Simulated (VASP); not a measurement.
# Ge (Fd-3m) in VASP: further runs

The runs below take Ge through relaxation of cell and atoms, with PBE, LDA.

Everything below comes from runs of VASP 6.6.1. Logs are shortened: lines on timing, memory, paths and dates and some standing lists are left out, and cuts for length are marked.

**1. The structure**

Symmetry: Fd-3m, No. 227, cubic system. Conventional cell: a = 5.713 Å, b = 5.713 Å, c = 5.713 Å, α = 90.00°, β = 90.00°, γ = 90.00°. Ge (site symmetry -43m) has 4 Ge at 2.47 Å as nearest neighbours.

The cell was built by a generator and needn't be a form met in nature.

**2. Relaxation of cell and atoms, PBE**

Input file INCAR:

```
PREC     = Accurate       # precision mode
ENCUT    = 600            # plane-wave cutoff, eV
EDIFF    = 1E-6           # SCF threshold, eV
ISMEAR   = 0              # smearing method
SIGMA    = 0.03           # smearing width, eV
LREAL    = F              # projectors in reciprocal space
LASPH    = T              # aspherical terms in the spheres
NELM     = 80             # most SCF steps
ALGO     = Normal         # electronic algorithm
ISIF     = 3              # what is computed and relaxed
LWAVE    = F              # write WAVECAR
LCHARG   = F              # write CHGCAR
GGA      = PE             # functional
IBRION   = 2              # ionic algorithm
NSW      = 90             # ionic steps
EDIFFG   = -0.01          # ionic threshold
```

Input file KPOINTS:

```
regular mesh
0
Gamma
  10 10 10
```

Input file POSCAR:

```
Ge
1.0
    0.0000000000      2.8562926600      2.8562926600
    2.8562926600      0.0000000000      2.8562926600
    2.8562926600      2.8562926600      0.0000000000
Ge
2
Direct
    0.7500000000      0.7500000000      0.7500000000
    0.5000000000      0.5000000000      0.5000000000
```

Potentials or basis: VASP PAW PBE potentials, release 64 (Ge_d).

Run with:

```console
$ cat potpaw_PBE.64/Ge_d/POTCAR > POTCAR
$ mpirun -np 1 vasp_std > vasp.out
```

OUTCAR:

```text
PREC = Accurate
   ENCUT = 600
   EDIFF = 1E-6
   ISMEAR = 0
   LREAL = F
   LASPH = T
   NELM = 80
   ISIF = 3
   GGA = PE
   IBRION = 2
   NSW = 90
   EDIFFG = -0.01

 ion  position               nearest neighbor table
   1  0.750  0.750  0.750-   2 2.47   2 2.47   2 2.47   2 2.47
   2  0.500  0.500  0.500-   1 2.47   1 2.47   1 2.47   1 2.47

  LATTYP: Found a face centered cubic cell.
 ALAT       =     5.7125853200

  Lattice vectors:

 A1 = (   0.0000000000,   2.8562926600,   2.8562926600)
 A2 = (   2.8562926600,   0.0000000000,   2.8562926600)
 A3 = (   2.8562926600,   2.8562926600,   0.0000000000)

Analysis of symmetry for initial positions (statically):
=====================================================================
 Subroutine PRICEL returns:
 Original cell was already a primitive cell.

 Routine SETGRP: Setting up the symmetry group for a
 face centered cubic supercell.

 Subroutine GETGRP returns: Found 48 space group operations
 (whereof 24 operations were pure point group operations)
 out of a pool of 48 trial point group operations.

The static configuration has the point symmetry T_d .
 The point group associated with its full space group is O_h .

Analysis of symmetry for dynamics (positions and initial velocities):
=====================================================================
 Subroutine PRICEL returns:
 Original cell was already a primitive cell.

 Routine SETGRP: Setting up the symmetry group for a
 face centered cubic supercell.

 Subroutine GETGRP returns: Found 48 space group operations
 (whereof 24 operations were pure point group operations)
 out of a pool of 48 trial point group operations.

The dynamic configuration has the point symmetry T_d .
 The point group associated with its full space group is O_h .

 Subroutine INISYM returns: Found 48 space group operations
 (whereof 24 operations are pure point group operations),
 and found     1 'primitive' translations

----------------------------------------------------------------------------------------

                                     Primitive cell

  volume of cell :      46.6056
[... 659 lines left out ...]
  -------------------------------------------------------------------------------------
  Total        0.4367159      0.4367159      0.4367159      0.0000000      0.0000000     -0.0000000
  in kB       15.0131392     15.0131392     15.0131392      0.0000000      0.0000000     -0.0000000
  external PRESSURE =      15.0131392 kB  Pullay stress =       0.0000000 kB

 VOLUME and BASIS-vectors are now :
 -----------------------------------------------------------------------------
  energy-cutoff  :      600.00
  volume of cell :       46.61
      direct lattice vectors                 reciprocal lattice vectors
     0.000000000  2.856292660  2.856292660    -0.175052090  0.175052090  0.175052090
     2.856292660  0.000000000  2.856292660     0.175052090 -0.175052090  0.175052090
     2.856292660  2.856292660  0.000000000     0.175052090  0.175052090 -0.175052090

 POSITION                                       TOTAL-FORCE (eV/Angst)
 -----------------------------------------------------------------------------------
      4.28444      4.28444      4.28444        -0.000000     -0.000000     -0.000000
      2.85629      2.85629      2.85629         0.000000      0.000000      0.000000
 -----------------------------------------------------------------------------------
    total drift:                               -0.000000     -0.000000      0.000000

  FREE ENERGIE OF THE ION-ELECTRON SYSTEM (eV)
  ---------------------------------------------------
  free  energy   TOTEN  =        -9.0281960266 eV

  energy  without entropy=       -9.0281497363  energy(sigma->0) =       -9.02817288

--------------------------------------- Ionic step        2  -------------------------------------------

 number of electron      28.0000007 magnetization

 Free energy of the ion-electron system (eV)
  ---------------------------------------------------
  ext. energy  EPLUGINS =         0.00000000
  ---------------------------------------------------
  free energy    TOTEN  =        -9.03338769 eV

  energy without entropy =       -9.03328834  energy(sigma->0) =       -9.03333802

 E-fermi :   4.4147     XC(G=0):  -9.6415

 val. band max:        4.2109450438   @ k =   0.1000   0.0000   0.0000
 cond. band min:       4.4225300544   @ k =   0.0000   0.0000   0.0000
 fundamental gap:      0.2115850105
 Fermi energy:         4.4146920167

 k-point     1 :       0.0000    0.0000    0.0000
  band No.  band energies     occupation
      1     -20.3172      2.00000
      2     -20.3172      2.00000
      3     -20.3172      2.00000
      4     -20.2855      2.00000
      5     -20.2855      2.00000
      6     -20.1054      2.00000
[... 493 lines left out ...]
     17      10.8205      0.00000
     18      11.3622      0.00000

 [... further k-points ...]

------------------------ aborting loop because EDIFF is reached ----------------------------------------

  FORCE on cell =-STRESS in cart. coord.  units (eV):
  Direction    XX          YY          ZZ          XY          YZ          ZX
  --------------------------------------------------------------------------------------
  -------------------------------------------------------------------------------------
  Total       -0.0044713     -0.0044713     -0.0044713      0.0000000      0.0000000     -0.0000000
  in kB       -0.1489544     -0.1489544     -0.1489544      0.0000000      0.0000000     -0.0000000
  external PRESSURE =      -0.1489544 kB  Pullay stress =       0.0000000 kB

 VOLUME and BASIS-vectors are now :
 -----------------------------------------------------------------------------
  energy-cutoff  :      600.00
  volume of cell :       48.09
      direct lattice vectors                 reciprocal lattice vectors
     0.000000000  2.886381326  2.886381326    -0.173227285  0.173227285  0.173227285
     2.886381326  0.000000000  2.886381326     0.173227285 -0.173227285  0.173227285
     2.886381326  2.886381326 -0.000000000     0.173227285  0.173227285 -0.173227285

 POSITION                                       TOTAL-FORCE (eV/Angst)
 -----------------------------------------------------------------------------------
      4.32957      4.32957      4.32957         0.000000      0.000000      0.000000
      2.88638      2.88638      2.88638        -0.000000     -0.000000     -0.000000
 -----------------------------------------------------------------------------------
    total drift:                               -0.000000     -0.000000      0.000000

  FREE ENERGIE OF THE ION-ELECTRON SYSTEM (eV)
  ---------------------------------------------------
  free  energy   TOTEN  =        -9.0333876912 eV

  energy  without entropy=       -9.0332883411  energy(sigma->0) =       -9.03333802

 reached required accuracy - stopping structural energy minimisation
```

Run time: 20 s. Hardware: 1 thread of Intel Xeon 6975P-C (Granite Rapids), shared host; peak memory 0.19 GiB.

What came out:

* Free energy: -9.0334 eV
* Relaxed volume: 24.05 Å³/atom
* Relaxed cell: a = 4.082 Å, b = 4.082 Å, c = 4.082 Å, α = 60.00°, β = 60.00°, γ = 60.00°
* Space group after relaxing (to 0.05 Å): Fd-3m (No. 227)
* Energy gained by relaxing: 2.6 meV/atom
* Ionic steps: 2
* Pressure after relaxing: 0.0 GPa
* Band gap on the k mesh: none (metal or under the smearing width)

The path:
```
step  energy change (eV)  largest force (eV/Å)  pressure (GPa)  volume (Å³)
   1              0.0000                0.0000            1.50        46.61
   2             -0.0052                0.0000           -0.01        48.09
```

Final structure:
```
Ge
1.0
     0.00000    2.88638    2.88638
     2.88638    0.00000    2.88638
     2.88638    2.88638    0.00000
Ge
2
Direct
  0.75000 0.75000 0.75000
  0.50000 0.50000 0.50000
```

Caveat: this crystal is a semiconductor, whose small gap the functional closes, so the metal is an error of the method.

**3. Relaxation of cell and atoms, PBE**

This run uses another cell than the first one, of 24.05 Å³/atom, 1.032 times its volume.

INCAR: that of step 2 with these lines changed.

```diff
@@ -2,3 +2,3 @@
 ENCUT    = 600            # plane-wave cutoff, eV
-EDIFF    = 1E-6           # SCF threshold, eV
+EDIFF    = 1E-7           # SCF threshold, eV
 ISMEAR   = 0              # smearing method
@@ -15,2 +15,2 @@
 NSW      = 90             # ionic steps
-EDIFFG   = -0.01          # ionic threshold
+EDIFFG   = -0.005         # ionic threshold
```

KPOINTS is that of step 2.

Input file POSCAR:

```
Ge                                      
1.0
    0.0000000000      2.8863813263      2.8863813263
    2.8863813263      0.0000000000      2.8863813263
    2.8863813263      2.8863813263     -0.0000000000
  Ge            
     2
Direct
     0.7500000000000000    0.7500000000000000    0.7500000000000000
     0.5000000000000000    0.5000000000000000    0.5000000000000000
```

Potentials or basis: VASP PAW PBE potentials, release 64 (Ge_d).

Run with:

```console
$ cat potpaw_PBE.64/Ge_d/POTCAR > POTCAR
$ mpirun -np 1 vasp_std > vasp.out
```

OUTCAR:

```text
PREC = Accurate
   ENCUT = 600
   EDIFF = 1E-7
   ISMEAR = 0
   LREAL = F
   LASPH = T
   NELM = 80
   ISIF = 3
   GGA = PE
   IBRION = 2
   NSW = 90
   EDIFFG = -0.005

 ion  position               nearest neighbor table
   1  0.750  0.750  0.750-   2 2.50   2 2.50   2 2.50   2 2.50
   2  0.500  0.500  0.500-   1 2.50   1 2.50   1 2.50   1 2.50

  LATTYP: Found a face centered cubic cell.
 ALAT       =     5.7727626526

  Lattice vectors:

 A1 = (   0.0000000000,   2.8863813263,   2.8863813263)
 A2 = (   2.8863813263,   0.0000000000,   2.8863813263)
 A3 = (   2.8863813263,   2.8863813263,   0.0000000000)

Analysis of symmetry for initial positions (statically):
=====================================================================
 Subroutine PRICEL returns:
 Original cell was already a primitive cell.

 Routine SETGRP: Setting up the symmetry group for a
 face centered cubic supercell.

 Subroutine GETGRP returns: Found 48 space group operations
 (whereof 24 operations were pure point group operations)
 out of a pool of 48 trial point group operations.

[... 174 lines left out ...]
  -------------------------------------------------------------------------------------
  Total       -0.1276131     -0.1276131     -0.1276131      0.0000000      0.0000000     -0.0000000
  in kB       -4.2512305     -4.2512305     -4.2512305      0.0000000      0.0000000     -0.0000000
  external PRESSURE =      -4.2512305 kB  Pullay stress =       0.0000000 kB
[... 59 lines left out ...]
--------------------------------------- Ionic step        3  -------------------------------------------

 number of electron      28.0000001 magnetization

 Free energy of the ion-electron system (eV)
  ---------------------------------------------------
  ext. energy  EPLUGINS =         0.00000000
  ---------------------------------------------------
  free energy    TOTEN  =        -9.03387816 eV

  energy without entropy =       -9.03379346  energy(sigma->0) =       -9.03383581

 E-fermi :   4.4807     XC(G=0):  -9.6702

 val. band max:        4.4803258299   @ k =   0.0000   0.0000   0.0000
 cond. band min:       4.5056190709   @ k =   0.5000   0.0000   0.0000
 fundamental gap:      0.0252932410
 Fermi energy:         4.4806849564

 k-point     1 :       0.0000    0.0000    0.0000
  band No.  band energies     occupation
      1     -20.2658      2.00000
      2     -20.2658      2.00000
      3     -20.2658      2.00000
      4     -20.2336      2.00000
      5     -20.2336      2.00000
      6     -20.0506      2.00000
[... 481 lines left out ...]
      5     -20.1608      2.00000
      6     -20.1417      2.00000
[... 10 lines left out ...]
     17      10.9080      0.00000
     18      11.4504      0.00000

 [... further k-points ...]

------------------------ aborting loop because EDIFF is reached ----------------------------------------

  FORCE on cell =-STRESS in cart. coord.  units (eV):
  Direction    XX          YY          ZZ          XY          YZ          ZX
  --------------------------------------------------------------------------------------
  -------------------------------------------------------------------------------------
  Total        0.0079513      0.0079513      0.0079513      0.0000000      0.0000000      0.0000000
  in kB        0.2665471      0.2665471      0.2665471      0.0000000      0.0000000      0.0000000
  external PRESSURE =       0.2665471 kB  Pullay stress =       0.0000000 kB
[... 17 lines left out ...]
  FREE ENERGIE OF THE ION-ELECTRON SYSTEM (eV)
  ---------------------------------------------------
  free  energy   TOTEN  =        -9.0338781598 eV

  energy  without entropy=       -9.0337934582  energy(sigma->0) =       -9.03383581

 reached required accuracy - stopping structural energy minimisation
```

OSZICAR:

```text
N       E                     dE             d eps       ncg     rms          rms(c)
DAV:   1     0.176400335761E+03    0.17640E+03   -0.16967E+04  1756   0.453E+03
DAV:   2     0.143604038237E+02   -0.16204E+03   -0.15888E+03  1724   0.563E+02
DAV:   3    -0.834893149496E+01   -0.22709E+02   -0.22511E+02  1836   0.158E+02
DAV:   4    -0.909201287515E+01   -0.74308E+00   -0.74155E+00  2034   0.323E+01
[... 23 lines left out ...]
DAV:   3    -0.903393004733E+01    0.64940E-03   -0.11216E-03  2228   0.620E-01    0.362E-02
DAV:   4    -0.903387919195E+01    0.50855E-04   -0.13124E-04  2160   0.244E-01    0.793E-03
DAV:   5    -0.903387872358E+01    0.46836E-06   -0.96754E-06  2042   0.614E-02    0.559E-03
DAV:   6    -0.903387821904E+01    0.50455E-06   -0.76259E-07  2076   0.181E-02    0.166E-04
DAV:   7    -0.903387815979E+01    0.59244E-07   -0.35735E-08   926   0.341E-03
   3 F= -.90338782E+01 E0= -.90338358E+01  d E =-.368650E-03
```

Wall time 45 s (1 thread of Intel Xeon 6975P-C (Granite Rapids), shared host); peak memory 0.22 GiB.

What came out:

| Quantity | Value |
| --- | --- |
| Free energy | -9.0339 eV |
| Relaxed volume | 23.90 Å³/atom |
| Relaxed cell | a = 4.073 Å, b = 4.073 Å, c = 4.073 Å, α = 60.00°, β = 60.00°, γ = 60.00° |
| Space group after relaxing (to 0.05 Å) | Fd-3m (No. 227) |
| Energy gained by relaxing | 0.2 meV/atom |
| Ionic steps | 3 |
| Pressure after relaxing | 0.0 GPa |
| Band gap on the k mesh | none (metal or under the smearing width) |

The path:
```csv
step,energy change (eV),largest force (eV/Å),pressure (GPa),volume (Å³)
1,0.0000,0.0000,-0.43,48.09
2,-0.0003,0.0000,0.16,47.65
3,-0.0004,0.0000,0.03,47.79
```

Final structure:
```
Ge
1.0
     0.00000    2.88037    2.88037
     2.88037    0.00000    2.88037
     2.88037    2.88037    0.00000
Ge
2
Direct
  0.75000 0.75000 0.75000
  0.50000 0.50000 0.50000
```

Caveat: this crystal is a semiconductor, whose small gap the functional closes, so the metal is an error of the method.

(Part 1 of 2 ends here.)
